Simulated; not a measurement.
A trial cell of SiP, before relaxation:

```cif
data_structure
_symmetry_space_group_name_H-M 'Pm-3m'
_symmetry_Int_Tables_number 221
_cell_length_a 3.3156
_cell_length_b 3.3156
_cell_length_c 3.3156
_cell_angle_alpha 90.000
_cell_angle_beta 90.000
_cell_angle_gamma 90.000
_cell_volume 36.45
loop_
_atom_site_label
_atom_site_type_symbol
_atom_site_symmetry_multiplicity
_atom_site_Wyckoff_symbol
_atom_site_fract_x
_atom_site_fract_y
_atom_site_fract_z
_atom_site_occupancy
Si1 Si 1 a 0.00000 0.00000 0.00000 1
P1 P 1 b 0.50000 0.50000 0.50000 1
```

The calculation used an electronic-structure code, DFT PBE, scalar-relativistic, plane waves, PAW. Cutoff 420 eV, Gaussian smearing, Γ-centred meshes. Cell and atoms relax first on a coarse mesh and then on a finer one. In between, the cell is made exact in the group found at 0.06 Å. In metals the finer mesh still leaves noise of several meV/atom or more. The steps can't lower the symmetry of their start. No spin polarisation.

A guess keeps its type if space group and coordination stay and the shape of the cell changes little (axis ratios within about 15 %, angles within 6°); the volume may change.

**Question.** Will the relaxed cell still be of the starting type?

**Answer.** It keeps its type: symmetry leaves only the cell edge free. The symmetry stays Pm-3m (No. 221). The end has the caesium chloride type. The volume per atom shrinks by 22.0 %, from 18.2 to 14.2 Å³. The shortest distance goes from 2.87 Å (Si–P) to 2.64 Å (Si–P). Counting neighbours within 15 % of an atom's shortest distance, the start has P 8, Si 8 and the end P 8, Si 8.

The zero of energy is the elements' standard structures at the same level; no fitted shifts are applied. The references include black phosphorus.

**Question.** At what energy does it end?

**Answer.** +0.51 eV/atom. A positive value: parting into the elements would lower its energy.

The last run used an 18×18×18 mesh for its 2-atom cell and Gaussian smearing of 0.10 eV. An odd number of electrons in the primitive cell allows no gap without spin; a larger cell or a magnetic state could open one. The cell is a metal run without spin; a magnetic state may lie lower. The reference form of P is held partly by dispersion forces, which this level lacks. Symmetry constrained the relaxation, so the result can be a saddle point.

Wall time of the runs with 2 atoms in the input, where recorded: PBE single point, 1.2 s; PBE cell relaxation (2 runs), 3.9 to 14 s each. They ran on one thread of Intel Xeon Platinum 8375C (Ice Lake). Launch command: `dft run input.yaml --threads 1 --pin off --max-ram 2048MiB --backend cpu --events-out ev --progress --plain --runs-dir out`. The times give a sense of scale, and aren't a controlled comparison. The hosts were shared, so the times are rough. The program was a development build.
